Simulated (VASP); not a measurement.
# LaP in VASP: one cell, several levels of theory

What does VASP give for zincblende LaP, under +2.6 % strain along z alone, the cell held fixed? Runs: PBE, r2SCAN. This is a trial cell built on a prototype, not taken from a measured structure, and it needn't be the compound's ground state.

Program: VASP 6.6.1. PAW datasets, plane waves. (Calculated; spin-unpolarised; the phase may be known or hypothetical.)

## (1) Starting point

The cell comes from an earlier relaxation with r2SCAN in another program, then strained, with the atoms relaxed again.

Space group I-4m2 (No. 119), tetragonal; a = 4.690 Å, c = 6.803 Å in the conventional setting, 37.41 Å³ an atom. Near La stand 4 P at 2.90 Å; near P stand 4 La at 2.90 Å.

As a file:

```xyz
2
Lattice="0.0000 3.3164 3.4013 3.3164 0.0000 3.4013 3.3164 3.3164 0.0000" Properties=species:S:1:pos:R:3 pbc="T T T"
La    0.0000    0.0000    0.0000
P     1.6582    1.6582    1.7007
```

## (2) Single point with PBE

Contents of INCAR:

```
ENCUT = 520.000000
SIGMA = 0.020000
EDIFF = 1.00e-07
GGA = PE
PREC = Accurate
IBRION = -1
ISIF = 2
ISMEAR = -1
NBANDS = 15
NELM = 120
NSW = 0
LASPH = .TRUE.
LCHARG = .FALSE.
LWAVE = .FALSE.
LREAL = .FALSE.
```

Contents of KPOINTS:

```
KPOINTS created by Atomic Simulation Environment
0
Gamma
6 6 6
0 0 0
```

Contents of KPOINTS_OPT:

```
special points
8
Reciprocal
0.0000000000 0.0000000000 0.0000000000 1
-0.5000000000 -0.5000000000 0.0000000000 1
-0.3750000000 -0.3750000000 0.2500000000 1
-0.3750000000 0.0000000000 0.3750000000 1
0.0000000000 0.0000000000 0.5000000000 1
-0.5000000000 -0.2500000000 0.2500000000 1
0.2708330000 -0.5000000000 -0.2291670000 1
0.3906250000 0.4010420000 -0.2083330000 1
```

Contents of POSCAR:

```
La P
 1.0000000000000000
     0.0000000000000000    3.3164089844000002    3.4013090544000000
     3.3164089844000002    0.0000000000000000    3.4013090544000000
     3.3164089844000002    3.3164089844000002    0.0000000000000000
 La  P
   1   1
Cartesian
  0.0000000000000000  0.0000000000000000  0.0000000000000000
  1.6582044921999999  1.6582044921999999  1.7006545271999998
```

The run uses the recommended PBE PAW datasets (16 valence electrons a neutral cell).

Started as:

```bash
mpirun -np 1 vasp_std
```

## (3) r2SCAN at this geometry

Contents of INCAR:

```
ENCUT = 520.000000
SIGMA = 0.010000
EDIFF = 1.00e-07
ALGO = Normal
METAGGA = R2SCAN
PREC = Accurate
IBRION = -1
ISIF = 2
ISMEAR = 0
NBANDS = 15
NELM = 120
NSW = 0
LASPH = .TRUE.
LCHARG = .FALSE.
LWAVE = .FALSE.
LREAL = .FALSE.
```

KPOINTS is that of step 2.

KPOINTS_OPT is that of step 2.

POSCAR is that of step 2.

Q: Predict the outcome of this session. Wanted: for each run, gap; pressure.

As calculated:

```
 level  gap (eV)  pressure (GPa)
   PBE      1.50           -1.35
r2SCAN      1.71           -1.29
```

**Reading.** The gap runs from 1.50 eV (PBE) to 1.71 eV (r2SCAN). Spin-orbit coupling is left out, though the cell holds La (Z = 57); in an element this heavy it can shift bands and gaps by tenths of an eV.

Wall times with 2 atoms in the input: PBE single point, 68 s; r2SCAN single point, 2.8 min. They ran on one MPI rank of Intel Xeon Platinum 8488C. Each time covers all that its run computed. The hosts were shared, so the times are rough.
